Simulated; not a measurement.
Theory: DFT PBE, scalar-relativistic, plane waves, PAW. Settings: cutoff 420 eV, Γ-centred meshes spaced at most about 0.3 Å⁻¹ (2π included), Gaussian smearing. No spin polarisation.

All energies are static (0 K, no zero-point motion).

Compare these two cells of Be2SeO4, each relaxed at this level.

A.

```
CELL_PARAMETERS angstrom
2.97202 0.00000 0.00000
-0.25686 4.42417 0.00000
-1.17595 -0.80609 6.51377
ATOMIC_POSITIONS crystal
Be 0.29502 0.60912 0.65941
Be 0.64823 0.48620 0.32171
Se 0.14675 0.91566 0.07520
O 0.12046 0.60759 0.22416
O 0.75563 0.56709 0.56461
O 0.43021 0.70147 0.89970
O 0.60369 0.11288 0.25522
```

B.

```
CELL_PARAMETERS angstrom
-2.16855 2.16855 3.84712
2.16855 -2.16855 3.84712
2.16855 2.16855 -3.84712
ATOMIC_POSITIONS crystal
Be 0.75000 0.25000 0.50000
Be 0.50000 0.50000 0.00000
Se 0.00000 0.00000 0.00000
O 0.43851 0.36454 0.55741
O 0.63546 0.19286 0.07396
O 0.80714 0.88110 0.44259
O 0.11890 0.56149 0.92604
```

Task: Which is lower in energy, and by how much?

Result: A is lower, by 171 meV/atom. A has space group P1 (No. 1), 12.2 Å³/atom and a gap of 3.50 eV on its mesh; B has space group I-4 (No. 82), 10.3 Å³/atom and a gap of 0.65 eV. Counting O atoms around Be and Se (those within 1.25 times the shortest such distance or 1.15 times the sum of covalent radii, 1.27 where that leaves under three; a slash parts the counts of unlike sites), A has Be 3/4, Se 3 and B has Be 4, Se 4. The lower one is the more open, so pressure narrows the difference. Origin: A, invented, then shaken at random and relaxed again; B, invented.

Kohn–Sham gaps at this level usually fall short of measured ones. Cells relaxed within their symmetry can be saddle points.
